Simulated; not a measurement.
The calculation used DFT PBE, scalar-relativistic, plane waves, PAW. All cells share a 420 eV cutoff and Γ-centred k meshes spaced at most about 0.3 Å⁻¹ (about 0.25 or finer for metals, 2π included). Spin is collinear in cells that carry moments; the others ran without spin or lost their moments.

Each guess is relaxed in cell and atoms at zero pressure, on a coarse mesh first where it starts far from rest and then on a converged one. The steps can't lower the symmetry of the start, but it can rise. Energies are static (0 K, no zero-point motion).

Two unrelaxed guesses for TiSnTe3:

A.

```
CELL_PARAMETERS angstrom
5.38133 0.00000 0.00000
-2.69067 4.66037 0.00000
0.00000 0.00000 7.15393
ATOMIC_POSITIONS crystal
Ti 0.00000 0.00000 0.00000
Sn 0.00000 0.00000 0.50000
Te 0.50000 0.00000 0.00000
Te 0.00000 0.50000 0.00000
Te 0.50000 0.50000 0.00000
```

B.

```
CELL_PARAMETERS angstrom
5.34710 0.00000 0.00000
0.00000 5.34710 0.00000
0.00000 0.00000 5.34710
ATOMIC_POSITIONS crystal
Ti 0.50000 0.50000 0.50000
Sn 0.00000 0.00000 0.00000
Te 0.50000 0.50000 0.00000
Te 0.00000 0.50000 0.50000
Te 0.50000 0.00000 0.50000
```

Task: Which guess leads to the lower structure, and by how much?

Result: B ends lower, by 0.37 eV/atom. A: P6/mmm at 35.9 Å³/atom → P6/mmm at 36.2 Å³/atom; B: Pm-3m at 30.6 Å³/atom → Pm-3m (cubic perovskite type) at 31.1 Å³/atom. Counting Te atoms around Sn and Ti (those within 1.25 times the shortest such distance or 1.15 times the sum of covalent radii, 1.27 where that leaves under three; the shortest distance is added where it exceeds 1.18 times the sum of covalent radii), the end of A has Ti 6, Sn 12 from 4.1 Å and the end of B has Ti 6, Sn 12 from 3.8 Å. End of A. Conventional cell: a = 6.177 Å, c = 5.472 Å. Ti is surrounded by 2 Sn at 2.74 Å and 6 Te at 3.09 Å; Sn is surrounded by 2 Ti at 2.74 Å; around Te lie 4 Te at 3.09 Å and 2 Ti at 3.09 Å. End of B. Conventional cell: a = 5.377 Å. Ti has 6 Te at 2.69 Å; Sn has 12 Te at 3.80 Å; around Te lie 2 Ti at 2.69 Å, 4 Sn at 3.80 Å and 8 Te at 3.80 Å.

Ends held by symmetry can be saddle points. Spin–orbit coupling, which can matter for Te, is left out. The magnetic state reached may not be the lowest. Some candidate types were left out of the draw beforehand, so a known form may be missing.
